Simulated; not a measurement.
The elements of this relaxed trial crystal are hidden behind letters.

```
lattice vectors (Å)
   3.1485    1.8178    2.7805
  -3.1485    1.8178    2.7805
   0.0000   -3.6356    2.7805
fractional positions
X 0.0000 0.5000 0.0000
X 0.5000 0.0000 0.0000
X 0.0000 0.0000 0.5000
Z 0.6316 0.6316 0.6316
Z 0.3684 0.3684 0.3684
Q 0.0000 0.0000 0.0000
```

All numbers below come from DFT PBE, scalar-relativistic, plane waves, PAW. Plane waves to 420 eV, a 12×12×12 mesh through Γ for the 6-atom cell and 0.10 eV Gaussian smearing; no spin polarisation.

* Space group: R-3m (No. 166)
* Conventional cell: a = 6.297 Å, c = 8.342 Å
* Volume per atom: 15.91 Å³
* Density: 4.96 g/cm³
* Energy over the elements: +0.35 eV/atom
* Gap on the 12×12×12 mesh of the 6-atom cell: 0 eV (a metal)

Energies are uncorrected and count from the elements' standard states at the same level.

Question: X is a p-block element of period 4, Z is a p-block element of period 3 and Q is a p-block element of period 2. Which elements are they?

Answer: X = Ga, Z = P, Q = N, so the formula is Ga3P2N. Density times volume gives a mean mass of 4.96 × 15.91/1.6605 = 47.5 u per atom, and this set has 47.5 u. Ga has 2 N at 2.29 Å and 2 P at 2.48 Å; P is surrounded by 1 P at 2.20 Å and 3 Ga at 2.48 Å; N has 6 Ga at 2.29 Å. Other sets within the hints have nearly the same mass, so mass alone doesn't settle it; this one was computed.

The cell is a metal run without spin; a magnetic state may lie lower. A structure relaxed within its symmetry needn't be a true minimum. Another cell of Ga3P2N relaxed alike, in P-3m1, lies 179 meV/atom lower, so this cell isn't the stable form at this level.

Wall times with 6 atoms in the input, where recorded: PBE single point, 67 s; PBE cell relaxation (3 runs), 2.1 to 11 min each. They ran on one thread of Intel Xeon at 2.5 GHz (Skylake/Cascade Lake). Launch command: `dft run input.yaml --threads 1 --pin off --max-ram 2560MiB --backend cpu --events-out ev --progress --plain --runs-dir out`. The times give a sense of scale, and aren't a controlled comparison. The hosts were shared, so the times are rough. The program was a development build.
